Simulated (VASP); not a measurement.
Runs of VASP 6.6.1 on InHg. The structure is cubic, space group Fm-3m (No. 225). The conventional cell has a = 5.945 Å, b = 5.945 Å, c = 5.945 Å, α = 90.00°, β = 90.00°, γ = 90.00°. Around In (site symmetry m-3m) lie 6 Hg at 2.97 Å. Hg (site symmetry m-3m) is surrounded by 6 In at 2.97 Å. The cell was built by a generator and needn't be a form met in nature.

```csv
task,level,cell,cutoff (eV),smearing,gap on the mesh (eV),pressure (GPa),relaxed volume (Å³/atom)
density of states,TB-mBJ,volume scaled by 1.25,520,tetrahedron,none,-,-
relaxation of cell and atoms,PBE,relaxed,600,methfessel-paxton 0.2 eV,none,0.0,29.19
relaxation of cell and atoms,RPBE,relaxed,600,methfessel-paxton 0.2 eV,none,0.0,(a)
single point,PBE,as given,520,fermi-dirac 0.05 eV,none,3.4,-
```

Alike in all rows: potentials or basis VASP PAW PBE potentials, release 64 (In_d, Hg); no spin polarisation; k mesh 8 × 8 × 8.

Problem. Fill in the values left out.

Solution. (a) 31.30.

Caveats: the PAW data sets were made with another functional, which shifts forces and pressure a little (some runs); tetrahedron occupations give inexact forces and stress in metals (some runs); the volume moved by over 15 % at a fixed basis, so the end points are rough (some runs).

A k mesh can miss the band edges, and the runs leave out spin-orbit coupling on Hg, In.

A gap of «none» marks a metal or a gap under the smearing width.

Cost: 4 timed runs behind this (inputs of 2 atoms) took 13 to 77 s of wall time each, on one MPI rank of Intel Xeon Platinum 8488C (Sapphire Rapids). For example: PBE single point, 13 s; PBE cell relaxation, 54 s; RPBE cell relaxation, 68 s. Launch command: `mpirun -np 1 vasp_std > vasp.out`. The times give a sense of scale, and aren't a controlled comparison. The hosts were shared with other jobs.
